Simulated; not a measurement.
# Two states of LuCrF₆

```yaml
crystal:
  lattice:
    - [3.42708, 2.04981, 2.26693]
    - [-3.40191, 2.01718, 2.25710]
    - [-0.01567, -4.04696, 2.24404]
  atoms:
    - { symbol: Lu, position: [0.49895, 0.50636, 0.49641] }
    - { symbol: F, position: [0.25974, 0.87061, 0.25456] }
    - { symbol: F, position: [0.26849, 0.27287, 0.88789] }
    - { symbol: F, position: [0.89816, 0.27032, 0.27362] }
    - { symbol: F, position: [0.76105, 0.11482, 0.73486] }
    - { symbol: F, position: [0.11798, 0.75572, 0.75241] }
    - { symbol: F, position: [0.74701, 0.71925, 0.12051] }
    - { symbol: Cr, position: [0.99877, 0.00002, 0.02358] }
```

The numbers come from plane-wave PAW DFT: r2SCAN, with U = 4.3 eV and J = 0.97 eV on Cr d (all-electron-ortho-atomic projectors), 500 eV, 4×4×4 (shifted by 0, 0, 0.5 steps) k points, fermi-dirac occupations (width 0.1 eV). Nothing was relaxed.

State A: Cr8 down (collinear spin). State B: no moments (no spin polarisation).

Question: Which state is lower, and how do they differ?

Answer: State A is lower by 514.0 meV an atom at zero smearing; in free energy at this smearing B lies +506.4 meV an atom from A.

| state | free energy (meV/atom) | largest moment in a small sphere (μB) | net moment (μB/cell) | gap on mesh (eV) | pressure (GPa) | largest force (eV/Å) |
| --- | --- | --- | --- | --- | --- | --- |
| A | 0.0 | 2.12 | 3.00 | 3.66 | 12.6 | 7.40 |
| B | 506.4 | 0.00 | 0.00 | metal | 10.8 | 7.05 |

Origin: a cell with some sites substituted, so it need not be a known compound. Caveats: an odd or shifted mesh can miss the band edges, so this level's true gap may be smaller; atoms or cell far from equilibrium; odd electron count without spin polarisation, so a magnetic state may lie lower; the k mesh is coarse if the cell is a metal.

Timing: of two timed runs behind this (inputs of 8 atoms), the shorter needed 66 s of wall time and the longer 87 s, on one thread (processor not recorded). The program was a development build.
